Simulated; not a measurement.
## Two states of VO

```
V O
1.0
     4.44103    2.22052    2.22052
     2.22052    4.44103    2.22052
     2.22052    2.22052    4.44103
V O
2 2
Direct
  0.00000 0.00000 0.00000
  0.50000 0.50000 0.50000
  0.25000 0.25000 0.25000
  0.75000 0.75000 0.75000
```

Single point with PBE, with U_eff = 5.08 eV on V d (all-electron-ortho-atomic projectors). Cutoff 420 eV, PAW datasets, 7×7×7 Γ-centred k mesh, fermi-dirac filling (width 0.1 eV).

State A: V1 up, V2 down (collinear spin). State B: no moments (no spin polarisation).

Problem. Compare the two self-consistent states.

Solution. State A is lower by 1480.0 meV an atom at zero smearing; in free energy at this smearing B lies +1470.3 meV an atom from A.

```csv
state,free energy (meV/atom),largest moment in a small sphere (μB),net moment (μB/cell),gap on mesh (eV),pressure (GPa),largest force (eV/Å)
A,0.0,2.33,0.00,2.74,1.5,0.00
B,1470.3,0.00,0.00,metal,-8.6,0.00
```

Origin: a known structure type with other elements, at an estimated volume, so it need not be a known compound. Caveats: the k mesh is coarse if the cell is a metal.

Cost: of two timed runs behind this (inputs of 4 atoms), the shorter needed 48 s of wall time and the longer 96 s, on one thread of Arm Neoverse V2. Launch command: `dft run input.yaml --threads 1 --pin off --max-ram 2560MiB --backend cpu --events-out ev --progress --plain --runs-dir out`. The hosts were shared, and the program was a development build.
